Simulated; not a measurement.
All numbers below come from an electronic-structure code, DFT PBE, scalar-relativistic, plane waves, PAW. Settings: cutoff 420 eV, Γ-centred meshes spaced at most about 0.3 Å⁻¹ (2π included), Gaussian smearing. No spin polarisation in the final relaxations.

All energies are static (0 K, no zero-point motion).

Compare these two cells of BeH2, each relaxed at this level.

1.

```yaml
crystal:
  lattice:
    - [0.00000, 3.25450, 3.25450]
    - [3.25450, 0.00000, 3.25450]
    - [3.25450, 3.25450, 0.00000]
  atoms:
    - { symbol: Be, position: [0.75000, 0.75000, 0.75000] }
    - { symbol: Be, position: [0.50000, 0.50000, 0.50000] }
    - { symbol: H, position: [0.62500, 0.62500, 0.12500] }
    - { symbol: H, position: [0.12500, 0.62500, 0.62500] }
    - { symbol: H, position: [0.62500, 0.62500, 0.62500] }
    - { symbol: H, position: [0.62500, 0.12500, 0.62500] }
```

2.

```yaml
crystal:
  lattice:
    - [3.49468, -2.10407, 0.00000]
    - [3.49468, 2.10407, 0.00000]
    - [-2.27568, 0.00000, 6.73353]
  atoms:
    - { symbol: Be, position: [0.15416, 0.59477, 0.87527] }
    - { symbol: Be, position: [0.59477, 0.15416, 0.37527] }
    - { symbol: Be, position: [0.54166, 0.95803, 0.00039] }
    - { symbol: Be, position: [0.95803, 0.54166, 0.50039] }
    - { symbol: H, position: [0.25825, 0.86589, 0.02339] }
    - { symbol: H, position: [0.86589, 0.25825, 0.52339] }
    - { symbol: H, position: [0.42945, 0.21264, 0.86716] }
    - { symbol: H, position: [0.61113, 0.82432, 0.41886] }
    - { symbol: H, position: [0.82432, 0.61113, 0.91886] }
    - { symbol: H, position: [0.21264, 0.42945, 0.36716] }
    - { symbol: H, position: [0.11030, 0.69496, 0.68986] }
    - { symbol: H, position: [0.69496, 0.11030, 0.18986] }
```

Task: Which form is favoured at zero pressure, and by what margin per atom?

Result: Cell 2 is lower, by 51 meV/atom. Cell 1 has the beta-cristobalite type, space group Fd-3m (No. 227), 11.5 Å³/atom and a gap of 6.72 eV on its mesh; cell 2 has space group Cc (No. 9), 8.3 Å³/atom and a gap of 5.19 eV. Counting H atoms around Be (those within 1.25 times the shortest such distance or 1.15 times the sum of covalent radii), cell 1 and cell 2 both have Be 4. The denser one is the lower, and pressure would at first widen the difference. Both come from invented guesses. The part of the Crystallography Open Database at hand lists BeH2 in space group No. 72, which no cell shown has.

Kohn–Sham gaps at this level usually fall short of measured ones. With hydrogen, zero-point motion can shift such differences by 10 meV/atom or more. Cells relaxed within their symmetry can be saddle points. The Cc cell of BeH2 came from shaking the Fd-3m one.

Time and hardware: of two of the runs behind this (PBE cell relaxation; inputs of 6 to 12 atoms), the shorter took 1.7 s of wall time and the longer 24 s, on one thread of Arm Neoverse V2. Launch command: `dft run input.yaml --threads 1 --pin off --max-ram 2560MiB --backend cpu --events-out ev --progress --plain --runs-dir out`. The hosts were shared, and the program was a development build.
